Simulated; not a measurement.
Does the structure type survive?

The calculation used DFT PBE, scalar-relativistic, plane waves, PAW. Settings: cutoff 420 eV, Γ-centred meshes no coarser than 0.19 Å⁻¹ for metals and 0.3 Å⁻¹ for insulators (2π included), Gaussian smearing.

Each formula is placed on the named type at a guessed volume, then cell and atoms relax at zero pressure without lowering the symmetry. Keeping the type says nothing about stability against other structures or lower symmetry. Neighbours of unlike kind are counted within 25 % of the shortest distance of their pair. The atoms listed around a site end at a clear gap in distance instead, so their number can differ.

Spin–orbit coupling is left out.

Task: BiBO4 on the zircon type (I4_1/amd, No. 141), with Bi for Zr, B for Si: does the type hold?

Result: Only loosely: it keeps the symmetry, but the neighbours change from Bi 6 B; Bi 8 O; B 6 Bi; B 4 O; O 2 Bi; O 1 B to Bi 2 B; Bi 8 O; B 2 Bi; B 4 O; O 2 Bi; O 1 B. It has a = 6.766 Å, c = 5.649 Å. Around B lie 4 O at 1.49 Å; Bi has 8 O at 2.18–2.29 Å and 2 B at 2.82 Å; O has 1 B at 1.49 Å.

Task: Does Tl2Ga keep the tetragonal zirconia type (P4_2/nmc, No. 137), with Ga for Zr, Tl for O?

Result: No, it turns into the fluorite structure, Fm-3m (No. 225), a = 7.104 Å. Tl is coordinated by 4 Ga at 3.08 Å and 6 Tl at 3.55 Å; Ga is coordinated by 8 Tl at 3.08 Å.

Cost: 2 runs of about 4 core-minutes in all, on Arm Neoverse V1 (shared hosts).